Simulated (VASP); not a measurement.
Input of a VASP 6.6.1 run:

File INCAR:

```
SYSTEM = NbAgO3
  PREC = Accurate
  ENCUT = 520
  EDIFF = 1E-6
  ISMEAR = -1
  SIGMA = 0.02
  LREAL = .FALSE.
  LASPH = .TRUE.
  NELM = 100
  ALGO = Fast
  ISIF = 2
  LWAVE = .FALSE.
  LCHARG = .TRUE.
  GGA = PE
  LELF = .TRUE.
  LVHAR = .TRUE.
  NBANDS = 29
```

KPOINTS

```
Automatic mesh
0
G
  6 6 6
  0 0 0
```

The input POSCAR:

```
NbAgO3
1.0
    3.8426150178      0.0000000000      0.0000000000
    0.0000000000      3.8426150178      0.0000000000
    0.0000000000      0.0000000000      4.0284855495
Ag Nb O
1 1 3
Direct
    0.0000000000      0.0000000000      0.0000000000
    0.5000000000      0.5000000000      0.5000000000
    0.5000000000      0.5000000000      0.0000000000
    0.5000000000      0.0000000000      0.5000000000
    0.0000000000      0.5000000000      0.5000000000
```

Potentials or basis: VASP PAW PBE potentials, release 64 (Ag, Nb_sv, O).

Launch:

```bash
$ cat potpaw_PBE.64/Ag/POTCAR potpaw_PBE.64/Nb_sv/POTCAR potpaw_PBE.64/O/POTCAR > POTCAR
$ mpirun -np 1 vasp_std > vasp.out
```

(1) What does it give for the band gap on the k mesh?

(2) Estimate the pressure.

Results:

(1) 1.39 eV, direct.

(2) 15.2 GPa.

Caveat: so large a pressure means that the cell lies far from this level's equilibrium, or that cutoff or potentials fall short.

Timing: the PBE single point behind this (5 atoms in its input) took 78 s on one MPI rank of Intel Xeon 6975P-C (Granite Rapids). The host was shared with other jobs.
